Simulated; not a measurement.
# What a trial cell of Cs3Al relaxes into

These are results of DFT PBE, scalar-relativistic, plane waves, PAW, not measurements. Cutoff 420 eV, Γ-centred k mesh, Gaussian smearing, no spin polarisation in the final step.

The start puts Cs3Al on the Na3As structure type (P6_3/mmc, No. 194), with Al in place of As, Cs in place of Na, at a guessed volume.

```
CELL_PARAMETERS angstrom
6.14111 0.00000 0.00000
-3.07056 5.31836 0.00000
0.00000 0.00000 10.72867
ATOMIC_POSITIONS crystal
Cs 0.00000 0.00000 0.25000
Cs 0.00000 0.00000 0.75000
Cs 0.33333 0.66667 0.58330
Cs 0.66667 0.33333 0.08330
Cs 0.33333 0.66667 0.91670
Cs 0.66667 0.33333 0.41670
Al 0.33333 0.66667 0.25000
Al 0.66667 0.33333 0.75000
```

Cell and atoms relax at zero pressure; the relaxation can't lower the symmetry of the start. After a coarse first stage the cell is made exact in the group found at 0.06 Å.

Formation energies are uncorrected and refer to the elements' standard structures at the same level.

Task: Which crystal results?

Result: It keeps P6_3/mmc (No. 194). The result has the Na3As structure. Conventional cell: a = 7.005 Å, c = 12.501 Å. Cs on Wyckoff site b (2 atoms of the primitive cell) has 3 Al at 4.04 Å and 6 Cs at 4.60 Å; around Cs on Wyckoff site f (4 atoms of the primitive cell) lie 1 Al at 4.05 Å, 7 Cs at 4.39–4.60 Å and 3 Al at 4.60 Å; Al has 5 Cs at 4.04–4.05 Å and 6 Cs at 4.60 Å.

Space group P6_3/mmc (No. 194). a = 7.005 Å, b = 7.005 Å, c = 12.501 Å, α = 90.00°, β = 90.00°, γ = 120.00°
```tsv
atom	site	symmetry	x	y	z
Cs	2b	-6m2	0.0000	0.0000	0.2500
Cs	4f	3m.	0.3333	0.6667	0.5743
Al	2c	-6m2	0.3333	0.6667	0.2500
```

Task: What are its volume, energy, density and gap?

Result: The volume per atom is 66.41 Å³. The density is 2.66 g/cm³, the energy over the elements is 0.32 eV/atom and the gap on the 6×6×4 mesh is 0 eV (a metal).

The final run used a 6×6×4 mesh on its 8-atom cell and 0.10 eV smearing. For metals, differences of a few meV/atom aren't resolved. A structure relaxed within its symmetry needn't be a true minimum.

Cost: 3 runs of about 3.5 core-minutes in all, on Arm Neoverse V1 (shared hosts).